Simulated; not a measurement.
Method: DFT PBE, scalar-relativistic, plane waves, PAW. Settings: cutoff 420 eV, Γ-centred meshes spaced at most about 0.3 Å⁻¹, and about 0.25 Å⁻¹ or finer for metals (2π included), Gaussian smearing. No spin polarisation.

Temperature and zero-point effects are left out.

Question: Which of these relaxed structures of Tl2Se is the lowest in energy?
A.

Space group P-3m1 (No. 164). a = 4.506 Å, b = 4.506 Å, c = 6.035 Å, α = 90.00°, β = 90.00°, γ = 120.00°
```
atom  site  symmetry       x       y       z
  Tl    2d       3m. 0.3333  0.6667  0.2732
  Se    1a      -3m. 0.0000  0.0000  0.0000
```

B.

Space group P4/mmm (No. 123). a = 4.228 Å, b = 4.228 Å, c = 6.474 Å, α = 90.00°, β = 90.00°, γ = 90.00°
| atom | site | symmetry | x | y | z |
| --- | --- | --- | --- | --- | --- |
| Tl | 1a | 4/mmm | 0.0000 | 0.0000 | 0.0000 |
| Tl | 1d | 4/mmm | 0.5000 | 0.5000 | 0.5000 |
| Se | 1b | 4/mmm | 0.0000 | 0.0000 | 0.5000 |

C.

Space group I4/mmm (No. 139). a = 3.849 Å, b = 3.849 Å, c = 13.299 Å, α = 90.00°, β = 90.00°, γ = 90.00°
| atom | site | symmetry | x | y | z |
| --- | --- | --- | --- | --- | --- |
| Tl | 4e | 4mm | 0.5000 | 0.5000 | 0.1296 |
| Se | 2a | 4/mmm | 0.0000 | 0.0000 | 0.0000 |

D.

Space group P4/nmm:1 (No. 129). a = 5.052 Å, b = 5.052 Å, c = 7.689 Å, α = 90.00°, β = 90.00°, γ = 90.00°
```
atom  site  symmetry       x       y       z
  Tl    2c       4mm  0.0000  0.5000  0.3511
  Tl    2a      -4m2  0.0000  0.0000  0.0000
  Se    2c       4mm  0.0000  0.5000  0.7291
```

Answer: A. The next of these, C, lies 61 meV/atom higher. Forms: A anti-cadmium iodide type, P-3m1; C I4/mmm; D P4/nmm; B P4/mmm. Counting Se atoms around Tl (those within 1.25 times the shortest such distance or 1.15 times the sum of covalent radii; the shortest distance is added where it is long for a bond; a slash parts the counts of unlike sites): A has Tl 3; C has Tl 4 from 3.2 Å; D has Tl 4 from 3.3 Å/1+4; B has Tl 2 from 3.2 Å/4. All come from invented guesses.

The k mesh leaves some 4 meV/atom of noise in the energy of each metallic cell. Weakly bound directions are ill-defined at this level, which has no dispersion term (P-3m1, I4/mmm, P4/nmm), and this can change margins and order among such cells. Spin–orbit coupling, which can matter for Tl, is left out. Cells relaxed within their symmetry can be saddle points. Some candidate types were left out of the draw beforehand, so a known form may be missing.
